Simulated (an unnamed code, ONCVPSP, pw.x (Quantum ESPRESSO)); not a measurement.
**Equation-of-state test of one ONCV potential (tungsten)**

- Element: tungsten (W)
- Generator: ONCVPSP 4.0.1.1 (patched build)
- Type: optimised norm-conserving Vanderbilt (ONCV)
- Functional: PBEsol
- Relativity: scalar-relativistic
- Frozen core: [Kr] 4d10 4f14
- Valence charge: 14
- Reference configuration: 5s2 5p6 5d4 6s1.75 6p0.25
- Partial waves: 5s+6s: rc 1.95 bohr, ncon 3, nbas 8, qcut 6.6 1/bohr, 2 projectors; 5p+6p: rc 2.50 bohr, ncon 4, nbas 7, qcut 5.2 1/bohr, 3 projectors, debl 2.7 Ha; 5d: rc 2.85 bohr, ncon 4, nbas 8, qcut 5.4 1/bohr, 1 projector
- Local potential: polynomial inside 1.35 bohr (lpopt 5, dvloc0 -1 Ha)
- Core correction: Teter function, fcfact 4.75, rcfact 1.5

Crystal test: diamond W in pw.x 7.5, no spin, 8³ k-points, Fermi–Dirac smearing 0.01 Ry, cutoffs 50/200 Ry. The reference is all-electron LAPW (unnamed code) with the same functional, mesh and smearing; V0 and B0 come from Birch–Murnaghan fits to the pressures at five volumes. Errors are pseudo minus all-electron; Δ is the rms difference of the E(V) curves that follow from these fits, minima aligned, over ±6 % about the mean V0. Mesh and smearing are coarse, so the numbers serve the comparison and aren't converged zero-temperature values; the lattice is a test structure that the element need not adopt.

```
V (Å³/atom)  P all-electron (GPa)  P pseudo (GPa)
     22.719                  7.14            4.54
     23.317                  3.29            1.01
     23.915                 -0.12           -2.13
     24.513                 -3.15           -4.92
     25.111                 -5.84           -7.41
```

All-electron: a0 = 5.760 Å (V0 = 23.89 Å³/atom), B0 = 129.0 GPa.

Pseudopotential: mean pressure error (GPa): -2.04; a0 (Å): 5.729; a0 error (%): -0.55; B0 error (%): -2.3; Δ (meV/atom): 11.0. The largest radius (2.85 bohr) exceeds half the bond length (2.36 bohr), so the spheres overlap, which is one possible source of error among others. This is a poor potential for the solid.

Problem. At the middle volume, how do free energy and pressure move when the wave cutoff is lowered (ecutrho kept at four times it)?

Solution.

```
cutoff (Ry)  shift of F (meV/atom)  shift of P (GPa)
         22                 +313.9            -11.01
         30                  +29.5             -0.99
         40                   +1.7             -0.03
```

The run at the middle volume (29 k-points, 9 iterations) took about 36 s on one core of a shared host (Neoverse-N1, 64 threads, 124 GiB, load 60).
